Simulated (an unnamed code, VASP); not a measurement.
# Cu4O (O/Cu(111)) in two plane-wave programs

Aim: how closely do two programs agree when they are given the same cell, functional and k mesh? Of the first pair: The structure shown is the start of the unnamed-code relaxation below; VASP solves that cell, so the two are compared at the walk's first step.

Method: plane waves, with VASP 6.6.1 beside it; PBE, in the unnamed code.

## (1) The starting structure

The cell holds 5 atoms: 4 Cu and 1 O. Cell: a = 2.553 Å, b = 2.553 Å, c = 25.662 Å, α = 90.0°, β = 90.0°, γ = 60.0°. Vacuum lies along c.

## (2) the unnamed code: relaxation, PBE

The unnamed code runs on its PAW soft_1 files.

The two programs are compared at the cell with which this relaxation starts, whose forces are those of its first step.

Contents of input.yaml:

```yaml
crystal:
  lattice:
    - [2.5526554801, 0.0, 0.0]
    - [1.27632774, 2.2106644929, 0.0]
    - [0.0, 0.0, 25.6623614222]
  atoms:
    - { symbol: Cu, position: [0.0, 0.0, 0.3507081773] }
    - { symbol: Cu, position: [0.3333333333, 0.3333333333, 0.431925741] }
    - { symbol: Cu, position: [0.6666666667, 0.6666666667, 0.5131433046] }
    - { symbol: Cu, position: [0.0, 0.0, 0.5943608683] }
    - { symbol: O, position: [0.3333333333, 0.3333333333, 0.6492918227] }
kpoints:
  mp_grid: { grid: [12, 12, 1] }
hamiltonian:
  xc: pbe
  pseudopotentials: { kind: paw, paw: { folder: soft_1 } }
scf:
  occupations: { method: fermi_dirac, width: 0.1 }
  convergence: { dr2_threshold: 1.0e-08 }
efield:
  axis: 3
  dipole_correction: true
  ramp_position: 0.97
  ramp_width: 0.06
relax:
  f_tol: 0.02
  max_steps: 60
  constraints: [{ sites: [0, 1] }]
output:
  write_potential: true
  write_density: true
  volumetric_format: npy
```

Run with:

```bash
> dft run input.yaml --threads 4 --pin off --max-ram 16384MiB --backend cpu --events-out ev --progress --plain --runs-dir out
```

Numbers of over 12 decimals in the logs are rounded to 6 here.

What it wrote:

```text
Engine: dft, aarch64-unknown-linux-gnu
Pseudopotentials: kind: paw
Pseudopotential: Cu, paw, valence charge 19, recommended cutoff 420 eV (normal), soft_1/Cu.paw
Pseudopotential: O, paw, valence charge 6, recommended cutoff 420 eV (normal), soft_1/O.paw
Functional definition: PBE
  parameter kappa = 0.804
  parameter beta = 0.066725
  exchange = pbe_x(kappa = kappa, mu = beta*pi^2/3)
  correlation = pbe_c(beta = beta)
Crystal: 5 atoms, lattice volume = 144.814 Å³
Basis set: ecut = 420 eV, 2887 PW (Γ), exchange–correlation on 36×36×360 points (8 copies of the dense FFT grid, shifted against one another)
Bands: 50, of which v1, the nominal top of the filled ones, is band 41 counted from 1 (40 counted from 0)
Symmetry: 6 space group operations
Space group: P3m1 (ITA 156), of the structure as read, at distance tolerance 5.3e-5 Å
k-points: 19 of 144 (time reversal used)
Non-local potential: Cu, projectors of the file, l = 0: 3, l = 1: 2, l = 2: 3, l = 3: 1
Non-local potential: O, projectors of the file, l = 0: 2, l = 1: 2, l = 2: 1
PAW form: soft (Blöchl's): semilocal exchange-correlation on the pseudo side does not see the compensation charge
PAW one-centre angular grid: Cu, 590 points (default); XC on 64 Gauss nodes
PAW one-centre angular grid: O, 110 points (default); XC on 64 Gauss nodes
Initial density: superposition of atomic densities (neutral atoms: chi_scale 0, normalization atom)
Initial wavefunctions: pseudopotential atomic-orbital guess
Functional: x = pbe(κ = 0.804, μ = 0.219515), c = pbe(β = 0.066725)
SCF iter   1: F=—  HF=-27072.186791 eV  |F-HF|=—  |Δ(HF+E_count)|=         —  Δρ=2.05e-1  dr2=8.28e1  ethr=3.10e-3  p=-0.000 e·Å  D=-6.71e-6 V/Å  ΔV_dip=0.00 eV  dr2_dipole=1.76e1  V_vac-E_F(+/−)=4.81/4.81 eV  ⟨swp⟩=9.4  Hψ=4260  notcnv=0  defer=16
efield: sawtooth ramp at fractional position 0.9700 (set: `efield.ramp_position`, or a place that a band, a saddle search or an elastic batch's reference lends), width 0.0600; the density the first Hamiltonian is built on has a dipole p = -0.000 e·Å; the dipole correction subtracts the counter field D = -6.71e-6 V/Å, which shifts the + side's vacuum level by +0.00 eV against the − side's; the planar-averaged density in the ramp window peaks in size at 6.9e-5 e/Å³
preconditioner: auto → LDOS  [metal: Δε(μ)=0.181 eV  Ē_g=8.981 eV  σ=0.100 eV  W_gap=0.42  n_scr=20 (ndim 8)  ℏωp=21.8 eV  f_vac=0.596  D(μ)=4.98/eV (n_scr^D=20)  β→1.0]
SCF iter   2: F=—  HF=-27084.523363 eV  |F-HF|=—  |Δ(HF+E_count)|=    1.23e1  Δρ=2.74e-1  dr2=8.51e1  ethr=3.10e-3  p=-0.132 e·Å  D=-1.65e-1 V/Å  ΔV_dip=4.24 eV  dr2_dipole=5.43e0  V_vac-E_F(+/−)=7.25/3.02 eV  ⟨swp⟩=4.1  Hψ=3184  notcnv=0  defer=34
SCF iter   3: F=—  HF=-27067.353349 eV  |F-HF|=—  |Δ(HF+E_count)|=    1.72e1  Δρ=1.14e-1  dr2=2.44e1  ethr=3.10e-3  p=-0.105 e·Å  D=-1.31e-1 V/Å  ΔV_dip=3.36 eV  dr2_dipole=4.14e0  V_vac-E_F(+/−)=7.68/4.31 eV  ⟨swp⟩=3.1  Hψ=2372  notcnv=0  defer=42
SCF iter   4: F=—  HF=-27067.835753 eV  |F-HF|=—  |Δ(HF+E_count)|=   4.82e-1  Δρ=2.69e-1  dr2=1.87e2  ethr=3.10e-3  p=-0.142 e·Å  D=-1.77e-1 V/Å  ΔV_dip=4.54 eV  dr2_dipole=5.31e1  V_vac-E_F(+/−)=7.89/3.34 eV  ⟨swp⟩=3.9  Hψ=2480  notcnv=0  defer=44  recentre
SCF iter   5: F=—  HF=-27064.727963 eV  |F-HF|=—  |Δ(HF+E_count)|=    3.11e0  Δρ=4.05e-2  dr2=1.18e1  ethr=3.10e-3  p=-0.142 e·Å  D=-1.78e-1 V/Å  ΔV_dip=4.56 eV  dr2_dipole=4.32e0  V_vac-E_F(+/−)=8.47/3.91 eV  ⟨swp⟩=2.9  Hψ=2184  notcnv=0  defer=33
SCF iter   6: F=—  HF=-27064.496437 eV  |F-HF|=—  |Δ(HF+E_count)|=   2.32e-1  Δρ=3.86e-2  dr2=7.86e0  ethr=3.10e-3  p=-0.129 e·Å  D=-1.62e-1 V/Å  ΔV_dip=4.15 eV  dr2_dipole=2.83e0  V_vac-E_F(+/−)=8.50/4.35 eV  ⟨swp⟩=2.1  Hψ=1644  notcnv=0  defer=30
SCF iter   7: F=—  HF=-27064.404904 eV  |F-HF|=—  |Δ(HF+E_count)|=   9.15e-2  Δρ=2.76e-2  dr2=5.08e0  ethr=3.10e-3  p=-0.126 e·Å  D=-1.57e-1 V/Å  ΔV_dip=4.03 eV  dr2_dipole=1.95e0  V_vac-E_F(+/−)=8.54/4.51 eV  ⟨swp⟩=1.1  Hψ=931  notcnv=0  defer=30
SCF iter   8: F=—  HF=-27064.342866 eV  |F-HF|=—  |Δ(HF+E_count)|=   6.20e-2  Δρ=1.59e-2  dr2=5.50e-1  ethr=3.10e-3  p=-0.113 e·Å  D=-1.42e-1 V/Å  ΔV_dip=3.64 eV  dr2_dipole=6.33e-2  V_vac-E_F(+/−)=8.43/4.79 eV  ⟨swp⟩=1.8  Hψ=1057  notcnv=0  defer=30
SCF iter   9: F=—  HF=-27064.325524 eV  |F-HF|=—  |Δ(HF+E_count)|=   1.73e-2  Δρ=9.05e-3  dr2=8.26e-1  ethr=6.70e-4  p=-0.117 e·Å  D=-1.46e-1 V/Å  ΔV_dip=3.75 eV  dr2_dipole=3.13e-1  V_vac-E_F(+/−)=8.63/4.89 eV  ⟨swp⟩=2.3  Hψ=1403  notcnv=0  defer=30
SCF iter  10: F=—  HF=-27064.321387 eV  |F-HF|=—  |Δ(HF+E_count)|=   4.14e-3  Δρ=4.36e-3  dr2=4.26e-2  ethr=6.70e-4  p=-0.113 e·Å  D=-1.42e-1 V/Å  ΔV_dip=3.63 eV  dr2_dipole=8.94e-3  V_vac-E_F(+/−)=8.56/4.92 eV  ⟨swp⟩=1.8  Hψ=998  notcnv=0  defer=31
[...]
SCF iter   2: F=—  HF=-27064.521176 eV  |F-HF|=—  |Δ(HF+E_count)|=   1.18e-4  Δρ=4.30e-4  dr2=3.19e-4  ethr=7.39e-7  p=-0.103 e·Å  D=-1.29e-1 V/Å  ΔV_dip=3.31 eV  dr2_dipole=3.53e-7  V_vac-E_F(+/−)=8.18/4.88 eV  ⟨swp⟩=2.0  Hψ=1562  notcnv=0  defer=35
SCF iter   3: F=—  HF=-27064.521179 eV  |F-HF|=—  |Δ(HF+E_count)|=   3.04e-6  Δρ=2.50e-4  dr2=1.03e-4  ethr=3.89e-7  p=-0.103 e·Å  D=-1.29e-1 V/Å  ΔV_dip=3.30 eV  dr2_dipole=8.03e-6  V_vac-E_F(+/−)=8.18/4.88 eV  ⟨swp⟩=1.2  Hψ=939  notcnv=0  defer=35
SCF iter   4: F=—  HF=-27064.521211 eV  |F-HF|=—  |Δ(HF+E_count)|=   3.16e-5  Δρ=2.35e-4  dr2=6.15e-5  ethr=1.25e-7  p=-0.103 e·Å  D=-1.29e-1 V/Å  ΔV_dip=3.30 eV  dr2_dipole=1.18e-6  V_vac-E_F(+/−)=8.18/4.88 eV  ⟨swp⟩=2.1  Hψ=1356  notcnv=0  defer=35
SCF iter   5: F=—  HF=-27064.521221 eV  |F-HF|=—  |Δ(HF+E_count)|=   1.05e-5  Δρ=1.16e-4  dr2=1.55e-5  ethr=7.50e-8  p=-0.103 e·Å  D=-1.29e-1 V/Å  ΔV_dip=3.30 eV  dr2_dipole=9.82e-7  V_vac-E_F(+/−)=8.18/4.88 eV  ⟨swp⟩=2.0  Hψ=1285  notcnv=0  defer=35
SCF iter   6: F=—  HF=-27064.521223 eV  |F-HF|=—  |Δ(HF+E_count)|=   1.48e-6  Δρ=2.58e-5  dr2=1.46e-6  ethr=1.89e-8  p=-0.103 e·Å  D=-1.29e-1 V/Å  ΔV_dip=3.30 eV  dr2_dipole=3.64e-8  V_vac-E_F(+/−)=8.18/4.88 eV  ⟨swp⟩=2.1  Hψ=1337  notcnv=0  defer=35
SCF iter   7: F=—  HF=-27064.521220 eV  |F-HF|=—  |Δ(HF+E_count)|=   2.53e-6  Δρ=2.79e-5  dr2=1.08e-6  ethr=1.78e-9  p=-0.103 e·Å  D=-1.29e-1 V/Å  ΔV_dip=3.30 eV  dr2_dipole=4.82e-8  V_vac-E_F(+/−)=8.18/4.88 eV  ⟨swp⟩=2.6  Hψ=1626  notcnv=0  defer=35
SCF iter   8: F=—  HF=-27064.521220 eV  |F-HF|=—  |Δ(HF+E_count)|=   3.56e-8  Δρ=1.43e-5  dr2=6.37e-7  ethr=1.31e-9  p=-0.103 e·Å  D=-1.29e-1 V/Å  ΔV_dip=3.30 eV  dr2_dipole=1.32e-7  V_vac-E_F(+/−)=8.18/4.88 eV  ⟨swp⟩=2.0  Hψ=1296  notcnv=0  defer=35
SCF iter   9: F=—  HF=-27064.521220 eV  |F-HF|=—  |Δ(HF+E_count)|=   9.82e-9  Δρ=5.53e-6  dr2=1.73e-7  ethr=7.76e-10  p=-0.103 e·Å  D=-1.29e-1 V/Å  ΔV_dip=3.30 eV  dr2_dipole=3.88e-8  V_vac-E_F(+/−)=8.18/4.88 eV  ⟨swp⟩=1.3  Hψ=938  notcnv=0  defer=35
SCF iter  10: F=-27064.521220 eV  HF=-27064.521220 eV  |F-HF|=1.17e-7  |Δ(HF+E_count)|=   1.38e-8  Δρ=2.26e-6  dr2=8.16e-9  ethr=1.22e-11  p=-0.103 e·Å  D=-1.29e-1 V/Å  ΔV_dip=3.30 eV  dr2_dipole=8.83e-10  V_vac-E_F(+/−)=8.18/4.88 eV  ⟨swp⟩=8.8  Hψ=7029  notcnv=0
SCF 5 converged in 10 iterations: F = -27064.521220 eV  dr2 = 8.16e-9
relax step   5: F+E_penalty+E_count = -27064.52122046 eV  Δ(F+E_penalty+E_count) = -1.733e-4 eV  max|allowed force component| = 7.844e-4 eV/Å  Δτ_max = 0.0036 Å  (10 SCF iters, accepted)
NSCF: frozen V_eff on 19 k-points
the band table was solved once a step of the walk had ended and its energy, with any forces and stress, was formed, with the checks that follow a solve (5229 applications of the Hamiltonian). They found nothing against the state; the energy, forces and stress were not computed again (output.eigenvalues in the input reference)
WARN: The output density's exchange-correlation potential varies sharply where the density is thin. Do not read a vacuum level from v_tot or v_xc, or from such a field of the output density. On a cell that repeats whose density bears no net charge and no dipole along the vacuum's axis use v_es (v_loc + v_h of the components); under efield.dipole_correction with no amplitude use v_es + v_field, which holds any externa [...]
SCF converged after 10 iterations
Free energy (F): -27064.521220 eV
Harris-Foulkes:  -27064.521220 eV  (|F-HF|=1.17e-7)
Internal energy: -27064.374250 eV  (E = F + TS)
E sigma→0 (E₀):  -27064.447735 eV
Entropy (-TS):   -0.146971 eV (-29.394 meV/atom)
Fermi energy:    1.531100 eV
Dipole field:    D = -0.128700 V/Å  (p = -0.102998 e·Å, saw-weighted, corrected)
Work function:   Φ+ = 8.1798 eV   Φ− = 4.8771 eV
Levels:          The Fermi level and band energies are counted from a zero that moves with the ramp; work functions are not
--- Per-component energies (eV) ---
  E_band       = -2638.709019
  E_kinetic    = 1210.788439
  E_local      = -216652.911200  (includes V_loc(G=0)·N_el)
  E_nonlocal   = 3607.469728
  E_hartree    = 106320.597405
  E_xc         = -346.237901
  E_vxc        = -445.896115  (∫ρ·V_xc dr)
  E_paw        = -7415.325397  (= ΣΔE_a)
  E_vpaw       = -2995.467994  (= ΣTr[D̂ρ^β])
  E_aug_tail   = 0.004431  (compensation charges beyond the density's cutoff)
  E_efield     = 0.006628  (sawtooth field / dipole correction)
  E_vefield    = -3.882878  (∫n·V_field dr)
  E_ewald      = 86211.233617
  E_smearing   = -0.146971  (= −TS)
  E_closure    = -0.000000  (closes the sum)
  Σ components = -27064.521220   (vs F -27064.521220, Δ=0.00e0)
--- Forces (eV/Å), atoms counted from 1 ---
  atom   1  Cu    -0.00000000     0.00000000    -0.02572992
  atom   2  Cu     0.00000000    -0.00000000     0.02509435
  atom   3  Cu    -0.00000000     0.00000000     0.00078442
  atom   4  Cu    -0.00000000     0.00000000    -0.00005220
  atom   5  O      0.00000000    -0.00000000    -0.00012396
  max |Σ_I F_I| component: 2.73e-5 eV/Å
--- Band table (eV; the first three rows and the last of 19) ---
  k-point 0: bands = [... 37 lower, -0.3627, -0.1810, -0.0372, -0.0372, 0.9382, 2.1140, 2.1140, 5.8387, ... 5 higher]
  k-point 1: bands = [... 37 lower, -0.3610, -0.2460, -0.0362, 0.0858, 1.4518, 1.8663, 2.0871, 6.0118, ... 5 higher]
  k-point 2: bands = [... 37 lower, -0.3622, -0.2756, -0.0345, 0.5025, 1.4671, 2.0075, 2.4935, 6.5130, ... 5 higher]
  k-point 18: bands = [... 37 lower, -0.1052, 0.4013, 1.3708, 4.9461, 5.2711, 5.5281, 6.1741, 6.7515, ... 5 higher]
--- Relaxed structure (5 steps of the walk, 5 accepted, 0 SCFs on fresh bases) ---
  F+E_penalty+E_count = -27064.52122046 eV   max|allowed force component| = 7.844e-4 eV/Å
  atoms:
    - { symbol: Cu, position: [-1.4802973661453342e-17, -1.4802973661453342e-17, 0.3507081773] }
    - { symbol: Cu, position: [0.333333, 0.333333, 0.431925741] }
    - { symbol: Cu, position: [0.666667, 0.666667, 0.513424] }
    - { symbol: Cu, position: [-1.3929024125070286e-17, -1.4802973661464756e-17, 0.596710] }
    - { symbol: O, position: [0.333333, 0.333333, 0.642958] }
```

It took 26 s on 4 threads of Arm Neoverse V1, shared host; peak memory 0.49 GiB.

The column dr2 measures how far the density is from self-consistency, as an energy; F and HF (Harris–Foulkes) agree once it is small.

## (3) VASP: single point, PBE, start cell, pair 1

The same cell, functional, mesh and smearing now go to VASP, with its own data sets.

Lines of VASP's logs that name or quote its potential files are left out.

Contents of INCAR:

```
SYSTEM = Cu4O
PREC = Accurate
ENCUT = 520
EDIFF = 1E-06
NELM = 120
ISMEAR = -1
SIGMA = 0.1
LREAL = .FALSE.
ALGO = Normal
GGA = PE
NBANDS = 31
LASPH = .TRUE.
LORBIT = 11
LWAVE = .FALSE.
LCHARG = .FALSE.
ISIF = 2
LDIPOL = .TRUE.
IDIPOL = 3
DIPOL = 0.5 0.5 0.509
LVHAR = .TRUE.
GGA_COMPAT = .FALSE.
NELMDL = -8
KPAR = 4
```

Contents of POSCAR:

```
Cu4O
1.0
    2.5526554801      0.0000000000      0.0000000000
    1.2763277400      2.2106644929      0.0000000000
    0.0000000000      0.0000000000     25.6623614222
Cu O
4 1
Direct
    0.0000001390      0.9999999257      0.3507081773
    0.3333334723      0.3333332590      0.4319257226
    0.6666668056      0.6666665923      0.5131433068
    0.0000001390      0.9999999257      0.5943608520
    0.3333334723      0.3333332590      0.6492918062
```

Contents of KPOINTS:

```
Automatic mesh
0
Gamma
12 12 1
0 0 0
```

The projector-augmented-wave data sets are Cu and O (PBE family, release 64).

Run with:

```bash
> mpirun -np 4 vasp_std
```

What it wrote:

```text
[banner, memory and clock lines left out]
running    4 mpi-ranks, on    1 nodes
 distrk:  each k-point on    1 cores,    4 groups
 distr:  one band on    1 cores,    1 groups

 POSCAR found type information on POSCAR CuO
 POSCAR found :  2 types and       5 ions
 LDA part: xc-table for (Slater+PW92), standard interpolation
 POSCAR, INCAR and KPOINTS ok, starting setup
 FFT: planning ... GRIDC
 FFT: planning ... GRID_SOFT
 FFT: planning ... GRID
 WAVECAR not read
 entering main loop
       N       E                     dE             d eps       ncg     rms          rms(c)
DAV:   1     0.468226835257E+03    0.46823E+03   -0.22471E+04  1178   0.201E+03
DAV:   2     0.469401669131E+02   -0.42129E+03   -0.40447E+03  1193   0.408E+02
DAV:   3    -0.189850748479E+02   -0.65925E+02   -0.60297E+02  1865   0.190E+02
DAV:   4    -0.261128166378E+02   -0.71277E+01   -0.69176E+01  1478   0.656E+01
DAV:   5    -0.263180472647E+02   -0.20523E+00   -0.20477E+00  1527   0.128E+01
DAV:   6    -0.263254245862E+02   -0.73773E-02   -0.73770E-02  1606   0.176E+00
DAV:   7    -0.263257403499E+02   -0.31576E-03   -0.31576E-03  1665   0.335E-01
DAV:   8    -0.263257530200E+02   -0.12670E-04   -0.12670E-04  1582   0.571E-02    0.212E+01
DAV:   9    -0.702943087317E+02   -0.43969E+02   -0.22254E+02  2298   0.372E+02    0.340E+01
DAV:  10    -0.382302628102E+02    0.32064E+02   -0.50162E+02  2304   0.230E+02    0.322E+01
DAV:  11    -0.265940022724E+02    0.11636E+02   -0.14288E+02  1965   0.116E+02    0.167E+01
DAV:  12    -0.201285477651E+02    0.64655E+01   -0.15517E+01  1749   0.105E+02    0.919E+00
DAV:  13    -0.190589125224E+02    0.10696E+01   -0.31597E+00  1832   0.563E+01    0.514E+00
DAV:  14    -0.189168882354E+02    0.14202E+00   -0.11374E+00  1586   0.192E+01    0.407E+00
[...]
DAV:  28    -0.185245788805E+02   -0.83886E-04   -0.32063E-05  1812   0.213E-01    0.106E-02
DAV:  29    -0.185246831230E+02   -0.10424E-03   -0.37283E-05  1927   0.195E-01    0.146E-02
DAV:  30    -0.185247242456E+02   -0.41123E-04   -0.13086E-05  1617   0.949E-02    0.789E-03
DAV:  31    -0.185247514480E+02   -0.27202E-04   -0.55403E-06  1084   0.429E-02    0.416E-03
DAV:  32    -0.185247633874E+02   -0.11939E-04   -0.31310E-06  1148   0.296E-02    0.313E-03
DAV:  33    -0.185247679806E+02   -0.45931E-05   -0.13878E-06   807   0.363E-02    0.952E-04
DAV:  34    -0.185247722389E+02   -0.42584E-05   -0.82424E-07   825   0.117E-02    0.104E-03
DAV:  35    -0.185247730204E+02   -0.78143E-06   -0.13865E-07   855   0.615E-03
   1 F= -.18524773E+02 E0= -.18454611E+02  d E =-.140325E+00
```

From OUTCAR (step 3):

```text
ion  position               nearest neighbor table
   1  0.000  1.000  0.351-   2 2.55   2 2.55   2 2.55
   2  0.333  0.333  0.432-   1 2.55   1 2.55   1 2.55   3 2.55   3 2.55   3 2.55
   3  0.667  0.667  0.513-   4 2.55   4 2.55   4 2.55   2 2.55   2 2.55   2 2.55
   4  0.000  1.000  0.594-   5 2.04   5 2.04   5 2.04   3 2.55   3 2.55   3 2.55
   5  0.333  0.333  0.649-   4 2.04   4 2.04   4 2.04

  LATTYP: Found a hexagonal cell.
 ALAT       =     2.5526554801
 C/A-ratio  =    10.0532020957

 Subroutine GETGRP returns: Found  6 space group operations
 (whereof  6 operations were pure point group operations)

The static configuration has the point symmetry C_3v.

 Found     19 irreducible k-points:

   k-points           NKPTS =     19   k-points in BZ     NKDIM =     19   number of bands    NBANDS=     31

   dimension x,y,z NGX =    20 NGY =   20 NGZ =  192
   dimension x,y,z NGXF=    40 NGYF=   40 NGZF=  384

   ENCUT  =  520.0 eV  38.22 Ry    6.18 a.u.   4.75  4.75 47.71*2*pi/ulx,y,z

   NELECT =      50.0000    total number of electrons

 k-points in reciprocal lattice and weights: Automatic mesh
   0.00000000  0.00000000  0.00000000       0.007
   0.08333333  0.00000000  0.00000000       0.042
   0.16666667  0.00000000  0.00000000       0.042
   0.25000000  0.00000000  0.00000000       0.042
   0.33333333  0.00000000  0.00000000       0.042
   0.41666667  0.00000000  0.00000000       0.042
   0.50000000  0.00000000  0.00000000       0.021
   0.16666667  0.08333333  0.00000000       0.042
   0.25000000  0.08333333  0.00000000       0.083
[...]
-0.41666667  0.25000000  0.00000000       0.083
  -0.33333333  0.33333333  0.00000000       0.014

 dipolmoment           0.000000      0.000000      0.118348 electrons x Angstroem

 average (electrostatic) potential at core
       1 -72.6777       2 -72.9563       3 -72.9394       4 -73.1867       5 -77.0268

 E-fermi :  -1.6842

 k-point     1 :       0.0000    0.0000    0.0000
  band No.  band energies     occupation
    ...
     22      -3.6010      2.00000
     23      -3.6010      2.00000
     24      -3.3024      2.00000
     25      -3.3024      2.00000
     26      -2.2781      1.99475
     27      -1.0364      0.00307
     28      -1.0364      0.00307
     29       2.5951      0.00000
     30       3.4331      0.00000
     31       4.4457      0.00000

 k-point     2 :       0.0833    0.0000    0.0000
  band No.  band energies     occupation
    ...
     22      -3.5983      2.00000
     23      -3.5573      2.00000
     24      -3.3013      2.00000
     25      -3.1789      2.00000
     26      -1.7640      1.37946
     27      -1.3386      0.06121
     28      -1.0721      0.00438
     29       2.7613      0.00000
     30       3.6290      0.00000
     31       4.6621      0.00000

 k-point     3 :       0.1667    0.0000    0.0000
  band No.  band energies     occupation
    ...
     22      -3.5968      2.00000
     23      -3.5157      2.00000
     24      -3.2989      2.00000
     25      -2.6575      1.99988
     26      -1.8836      1.76048
     27      -1.1698      0.01161
     28      -0.7483      0.00017
     29       3.2329      0.00000
     30       4.2032      0.00000
     31       5.2959      0.00000

  Total        1.5403849      1.5403849     -1.6315825     -0.0000000      0.0000000      0.0000000
  in kB       17.0422994     17.0422994    -18.0512782     -0.0000000      0.0000000      0.0000000
  external PRESSURE =       5.3444402 kB  Pullay stress =       0.0000000 kB

  energy-cutoff  :      520.00
  volume of cell :      144.81
      direct lattice vectors                 reciprocal lattice vectors
     2.552655480  0.000000000  0.000000000     0.391748909 -0.226176338  0.000000000
     1.276327740  2.210664493  0.000000000     0.000000000  0.452352676  0.000000000
     0.000000000  0.000000000 25.662361422     0.000000000  0.000000000  0.038967575

 POSITION                                       TOTAL-FORCE (eV/Angst)
 -----------------------------------------------------------------------------------
      1.27633      2.21066      9.00000         0.000000     -0.000000     -0.051116
      1.27633      0.73689     11.08423         0.000000     -0.000000     -0.023893
      2.55266      1.47378     13.16847         0.000000     -0.000000     -0.034761
      1.27633      2.21066     15.25270         0.000000      0.000000      1.584567
      1.27633      0.73689     16.66236        -0.000000     -0.000000     -1.474797
 -----------------------------------------------------------------------------------
    total drift:                               -0.000418      0.000264      0.000447

  FREE ENERGIE OF THE ION-ELECTRON SYSTEM (eV)
  ---------------------------------------------------
  free  energy   TOTEN  =       -18.5247730204 eV

  energy  without entropy=      -18.3844485196  energy(sigma->0) =      -18.45461077

 vacuum level on the upper side and lower side of the slab         6.961         3.170

 total charge
# of ion       s       p       d       tot
------------------------------------------
    1        0.454   0.295   9.183   9.931
    2        0.445   0.379   9.178  10.003
    3        0.449   0.387   9.174  10.010
    4        0.407   0.459   9.110   9.977
    5        1.621   3.129   0.000   4.749
--------------------------------------------------
tot          3.376   4.649  36.646  44.670

[... 3 further parts left out ...]
```

This run has no spin polarisation, so a moment on Cu, if there is one, isn't seen.

(Part 1 of 2 ends here.)

[Lines on the potential files, build, host, timing and source positions are cut from VASP's logs without a mark.]

[Logs are printed without paths, hosts, clocks, repeated set-up lines and the standing remarks that a program may print on its own settings, such as how far it seeks lower states.]

[Hosts, paths, dates, database ids (printed as entryN), source tags and the programs' standing remarks are cut or masked in the printed files.]

[VASP runs that did not converge can be left out without a line of their own.]
